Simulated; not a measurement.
An input:

```yaml
crystal:
  lattice:
    - [-1.5270703008, 1.5270703008, 1.5270703008]
    - [1.5270703008, -1.5270703008, 1.5270703008]
    - [1.5270703008, 1.5270703008, -1.5270703008]
  atoms:
    - { symbol: Pd, position: [0.0, 0.0, 0.0] }
hamiltonian:
  xc: pbe
  pseudopotentials:
    kind: paw
    paw:
      Pd: "pseudopotentials/Pd.paw"
basis:
  ecutwfc: 420
  fft_grid_basis: typed
kpoints:
  mp_grid: { grid: [23, 23, 23], shift: [0, 0, 0] }
magnetization:
  spin_polarized: false
scf:
  occupations: { method: fermi_dirac, width: 0.1 }
output:
  stress: true
```

Terminal output

```
Engine: dft, x86_64-unknown-linux-gnu
Pseudopotentials: kind: paw
Pseudopotential: Pd, paw, valence charge 18, recommended cutoff 420 eV (normal) 
Functional definition: PBE
  parameter kappa = 0.804
  parameter beta = 0.06672455060314922
  exchange = pbe_x(kappa = kappa, mu = beta*pi^2/3)
  correlation = pbe_c(beta = beta)
Crystal: 1 atoms, lattice volume = 14.244 Å³
Basis set: ecut = 420 eV, 321 PW (Γ)
Bands: 13, of which v1, the nominal top of the filled ones, is band 9 counted from 1 (8 counted from 0)
Symmetry: 48 space group operations
Space group: Im-3m (ITA 229), of the structure as read, at distance tolerance 2.4e-5 Å
k-points: 364 of 12167
Non-local potential: Pd, projectors of the file, l = 0: 2, l = 1: 2, l = 2: 2, l = 3: 1
PAW form: soft (Blöchl's): semilocal exchange-correlation on the pseudo side does not see the compensation charge
PAW one-centre angular grid: Pd, 590 points (default); XC on 64 Gauss nodes
Initial density: superposition of atomic densities (neutral atoms: chi_scale 0, normalization atom), corrected by the library's trained network
Initial wavefunctions: pseudopotential atomic-orbital guess
Functional: x = pbe(κ = 0.804, μ = 0.2195149727645171), c = pbe(β = 0.06672455060314922)
SCF iter   1: F=—  HF=-6972.767991 eV  |F-HF|=—  |Δ(HF+E_count)|=         —  Δρ=6.93e-3  dr2=2.59e-3  ethr=1.77e-3  ⟨swp⟩=5.0  Hψ=27208  notcnv=0
SCF iter   2: F=—  HF=-6972.767578 eV  |F-HF|=—  |Δ(HF+E_count)|=   4.13e-4  Δρ=3.24e-3  dr2=4.69e-4  ethr=1.44e-5  ⟨swp⟩=2.6  Hψ=10187  notcnv=0
SCF iter   3: F=—  HF=-6972.767515 eV  |F-HF|=—  |Δ(HF+E_count)|=   6.30e-5  Δρ=1.72e-3  dr2=6.93e-5  ethr=2.61e-6  ⟨swp⟩=2.2  Hψ=6662  notcnv=0
SCF iter   4: F=—  HF=-6972.767536 eV  |F-HF|=—  |Δ(HF+E_count)|=   2.08e-5  Δρ=4.17e-4  dr2=3.99e-6  ethr=3.85e-7  ⟨swp⟩=1.0  Hψ=4738  notcnv=0
iter 5 did not close the SCF: its close was put off for the readings that it lacked (scf_convergence_deferred on its scf_iter line)
SCF iter   5: F=-6972.767538 eV  HF=-6972.767538 eV  |F-HF|=4.73e-8  |Δ(HF+E_count)|=   2.28e-6  Δρ=4.86e-5  dr2=6.03e-8  ethr=2.21e-8  ⟨swp⟩=2.1  Hψ=6425  notcnv=0
SCF iter   6: F=-6972.767538 eV  HF=-6972.767538 eV  |F-HF|=1.31e-10  |Δ(HF+E_count)|=   5.49e-8  Δρ=3.11e-6  dr2=2.63e-10  ethr=3.35e-10  ⟨swp⟩=1.6  Hψ=15059  notcnv=0
SCF 1 converged in 6 iterations: F = -6972.767538 eV  dr2 = 2.63e-10
SCF converged after 6 iterations
Free energy (F): -6972.767538 eV
Harris-Foulkes:  -6972.767538 eV  (|F-HF|=1.31e-10)
Internal energy: -6972.729886 eV  (E = F + TS)
E sigma→0 (E₀):  -6972.748712 eV
Entropy (-TS):   -0.037652 eV (-37.652 meV/atom)
Fermi energy:    20.758720 eV
--- Per-component energies (eV) ---
  E_band       = -121.063150
  E_kinetic    = 515.367411
  E_local      = -1700.484853  (includes V_loc(G=0)·N_el)
  E_nonlocal   = 217.250273
  E_hartree    = 694.530563
  E_xc         = -169.326022
  E_vxc        = -212.520003  (∫ρ·V_xc dr)
  E_paw        = -3750.432881  (= ΣΔE_a)
  E_vpaw       = -329.736877  (= ΣTr[D̂ρ^β])
  E_aug_tail   = 0.000187  (compensation charges beyond the density's cutoff)
  E_ewald      = -2779.634564
  E_smearing   = -0.037652  (= −TS)
  E_closure    = 0.000000  (closes the sum)
  Σ components = -6972.767538   (vs F -6972.767538, Δ=0.00e0)
--- Stress (GPa, compression-positive) ---
       16.833294      -0.000000      -0.000000
       -0.000000      16.833294       0.000000
       -0.000000       0.000000      16.833294
  P = ⅓ Tr σ = 16.8333 GPa (168.333 kbar)
```

The PBE equation of state behind this took 5.2 s on one thread (processor not recorded). The program was a development build.
